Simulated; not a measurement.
Nb started on a Sr site and a Ti vacancy, 3.37 Å apart on the ideal sites in cubic perovskite SrTiO3, 39 atoms, charge −1

Computed with DFT, PBEsol, PAW, plane waves.

Command:

```sh
dft run in.yaml --threads 8 --pin off --max-ram 13300MiB --runs-dir r --events-out ev --progress --plain
```

The input less its lattice and atoms:

```yaml
crystal:
  symmetry: { detect: false }
kpoints:
  mp_grid: { grid: [1, 1, 1], shift: [0.25, 0.25, 0.25] }
hamiltonian:
  xc: pbesol
total_charge: -1
scf:
  occupations: { method: fermi_dirac, width: 0.01 }
relax:
  f_tol: 0.03
  max_steps: 80
  escape_saddle: false
  adjacent_minimum: "off"
output:
  forces: true
  eigenvalues: true
  populations: true
  charged_corrections: { epsilon: 300 }
```

Start:

```
Sr Nb Ti O
1.0
     7.78282    0.00000    0.00000
     0.00000    7.78282    0.00000
     0.00000    0.00000    7.78282
Sr Nb Ti O
7 1 7 24
Direct
  0.99531 0.00258 0.00202
  0.00462 0.00206 0.50136
  0.99742 0.49795 0.99946
  0.99997 0.49787 0.50080
  0.49499 0.00028 0.99629
  0.50380 0.99694 0.49588
  0.49961 0.49646 0.99751
  0.49893 0.50081 0.50052
  0.25456 0.24961 0.74881
  0.24601 0.75135 0.24684
  0.24577 0.75334 0.75452
  0.74638 0.25240 0.25042
  0.74787 0.25337 0.74912
  0.75193 0.74644 0.24656
  0.74823 0.74918 0.75142
  0.24749 0.24779 0.00344
  0.25293 0.24860 0.50130
  0.25324 0.74862 0.99753
  0.24976 0.75288 0.50165
  0.75199 0.24916 0.99782
  0.74784 0.24803 0.50041
  0.74444 0.74648 0.99932
  0.75163 0.74707 0.50031
  0.00304 0.24792 0.25548
  0.99951 0.25174 0.75147
  0.00009 0.74791 0.24791
  0.99727 0.75130 0.74897
  0.49964 0.25068 0.25301
  0.49449 0.24707 0.75332
  0.49806 0.74896 0.25215
  0.49564 0.74688 0.75480
  0.25359 0.00141 0.24979
  0.24887 0.00095 0.74931
  0.24938 0.50250 0.25346
  0.25394 0.49621 0.75173
  0.75092 0.99996 0.25000
  0.74950 0.00027 0.75221
  0.74740 0.50731 0.25275
  0.74687 0.49948 0.75333
```

Steps:

| step | energy less the first (eV) | largest force component (eV/Å) |
| --- | --- | --- |
| start | 0.000 | 2.964 |
| 1 | -3.182 | 2.829 |
| 2 | -5.402 | 3.371 |
| 3 | -7.298 | 3.112 |
| 4 | -8.701 | 1.952 |
| 5 | -9.520 | 1.139 |
| 6 | -10.080 | 0.792 |
| 7 | -10.410 | 0.514 |
| 8 | -10.820 | 0.655 |
| 9 | -11.220 | 0.513 |
| 10 | -11.269 | 1.087 |
| 11 | -11.635 | 0.669 |
| 12 | -11.716 | 0.414 |
| 13 | -11.725 | 0.410 |
| 14 | -11.759 | 0.229 |
| 15 | -11.770 | 0.080 |
| 16 | -11.772 | 0.041 |
| 17 | -11.773 | 0.035 |
| 18 | -11.773 | 0.007 |

A structure on the way, about -11.22 eV from the start:

```xyz
39
Lattice="7.7828 0.0000 0.0000 0.0000 7.7828 0.0000 0.0000 0.0000 7.7828" Properties=species:S:1:pos:R:3 pbc="T T T"
Sr    0.0522    0.0486    0.0634
Sr    0.1146    0.0570    3.8935
Sr    0.0014    3.9471    0.1020
Sr    7.7251    3.9908    3.9270
Sr    3.9135    0.0473    0.0658
Sr    3.9725    7.5698    3.9815
Sr    3.9472    3.9563    7.6643
Nb    3.3373    2.9100    3.1367
Ti    1.9118    1.9596    5.9936
Ti    1.9557    5.9683    1.9525
Ti    1.9882    5.8052    5.8245
Ti    5.9794    1.9513    1.9344
Ti    5.7807    2.0196    5.8020
Ti    5.8072    5.8252    1.9949
Ti    5.8885    5.8930    5.8738
O     1.6615    2.2052    7.6935
O     2.3136    1.6147    3.8792
O     2.0413    5.5524    0.0188
O     1.8481    6.0715    3.9354
O     6.0330    1.9060    0.0076
O     5.2405    2.1982    3.8712
O     5.8024    5.9901    0.0492
O     6.0210    5.8913    3.9487
O     7.6741    1.9899    2.3155
O     7.7542    2.0234    5.4891
O     0.0107    5.7820    1.8921
O     0.0432    5.7972    5.9976
O     3.8376    2.0028    1.6297
O     3.8934    1.8865    6.1199
O     3.9131    5.7960    2.0719
O     3.9363    5.9851    5.8943
O     1.9640    7.6923    1.7260
O     1.8771    0.0053    6.0296
O     2.0118    3.8725    2.3225
O     2.0693    3.8900    5.5081
O     5.7744    0.0333    2.0705
O     5.9490    0.0659    5.7619
O     5.7839    3.9221    1.8775
O     5.8883    3.9433    6.0045
```

End:

```xyz
39
Lattice="7.7828 0.0000 0.0000 0.0000 7.7828 0.0000 0.0000 0.0000 7.7828" Properties=species:S:1:pos:R:3 pbc="T T T"
Sr    7.7688    0.0087    0.0394
Sr    0.1299    0.1109    3.7812
Sr    7.7128    3.9157    0.0876
Sr    7.7773    4.0228    3.8821
Sr    3.8197    0.0401    0.1255
Sr    4.0449    7.5381    3.9223
Sr    3.7937    3.8137    0.0363
Nb    3.3133    2.8905    3.4474
Ti    1.8558    1.9591    5.9348
Ti    1.9345    5.9436    1.8985
Ti    1.9560    5.8869    5.7931
Ti    5.9049    1.9519    1.9541
Ti    5.7461    1.9240    5.8694
Ti    5.7893    5.7961    1.9259
Ti    5.8068    5.7569    5.8506
O     1.7437    2.3461    7.6267
O     2.2698    1.4756    3.9284
O     1.9899    5.4719    7.7684
O     1.9205    6.1563    3.9324
O     6.0384    1.8100    0.0244
O     5.2482    2.3926    3.9336
O     5.9062    6.1481    0.0324
O     5.8965    5.7349    3.9440
O     7.6097    2.1641    2.3456
O     0.0094    2.1360    5.5278
O     0.0250    5.7014    1.9503
O     0.0850    5.6343    5.8994
O     3.8827    1.9790    1.8435
O     3.9203    1.7735    6.1230
O     3.9309    6.0218    1.9236
O     3.9379    6.0616    5.9367
O     1.8249    7.6752    1.6298
O     1.8037    7.7667    6.1259
O     2.2604    3.9811    2.4041
O     2.3725    3.7643    5.1865
O     5.9217    0.0792    2.2075
O     6.0496    0.1048    5.6084
O     5.7209    3.9691    1.7102
O     5.7778    3.9423    6.1632
```

The calculation finished and met its thresholds.

Time: 57 s of wall time on 8 threads of a Platinum 8488C processor, on a host shared with other runs; peak host memory 1 GiB.

(1) How much energy did the relaxation gain, and which atom moved most?

The one k point has no symmetry partners, which can distort the end along one axis.

## Answers

(1) 11.77 eV in 18 steps, from a start with small random displacements (the gain also holds any tilting of the ideal host); atom 8 (Nb) moved 1.24 Å, the median atom 0.26 Å (drift of the whole cell removed).

Hardware used: 8 threads of Intel Xeon Platinum 8488C. The machine was shared with other jobs. The program was a development build.
